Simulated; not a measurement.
Formation energy of Rb₂Te (antiCdI2 structure)

Computed with an electronic-structure code (plane waves, PAW, 420 eV cutoff): PBE, scalar-relativistic, no spin polarisation, Γ-centred 8×8×6 mesh, 0.05 eV Gaussian smearing. The datasets are the program's generated set soft_2.

This is a trial structure made by placing the elements on a prototype's sites, so it needn't be the stable form.

It takes space group P-3m1 (No. 164, trigonal). The conventional cell has a = 5.715 Å, b = 5.715 Å, c = 6.102 Å, α = 90.00°, β = 90.00°, γ = 120.00°. Around Rb (site symmetry 3m) lie 3 Te at 3.60 Å. Te (site symmetry -3m) is surrounded by 6 Rb at 3.60 Å. (Shells end 15 % past the nearest neighbour.)

The elements were computed in their standard states with the same datasets, cutoff and functional. Total energies depend on the potentials used, so only differences within one code and one set of settings carry meaning.

Energy of the relaxed cell (3 atoms, smearing extrapolated to zero): -13517.282 eV. Elements, in eV/atom: Rb -3267.346, Te -6979.958.

What is the formation energy?

[-13517.282 − (2 × -3267.346 + 1 × -6979.958)] / 3 = -0.88 eV/atom, or -85 kJ per mole of atoms.

The value is for 0 K, without zero-point energy. A negative value shows stability against the elements alone, not against other compounds or structures.

Bader charges against formal ones: Rb +0.74 (+1), Te −1.48 (−2). The cations give up 74 % of the formal charge; Bader charges stay under formal ones because the anions' density reaches into the cations' basins.

Formal charges Rb⁺, Te²⁻ balance and leave closed shells on every ion, so a band insulator is expected, and the gap is 1.18 eV.

Semilocal functionals underestimate band gaps, commonly by a third or more. Scalar-relativistic only: spin–orbit splittings of the heavy atoms' levels are missing.

Timing: the PBE single point behind this (3 atoms in its input) needed 37 s of wall time on 2 threads of AMD EPYC 7R43 (Zen 3), with a peak memory of 0.76 GiB. Command: `dft run input.yaml --threads 2 --pin off --max-ram 2662MiB --backend cpu --events-out ev --progress --plain --runs-dir out`. The host was shared with other jobs. The program was a development build.
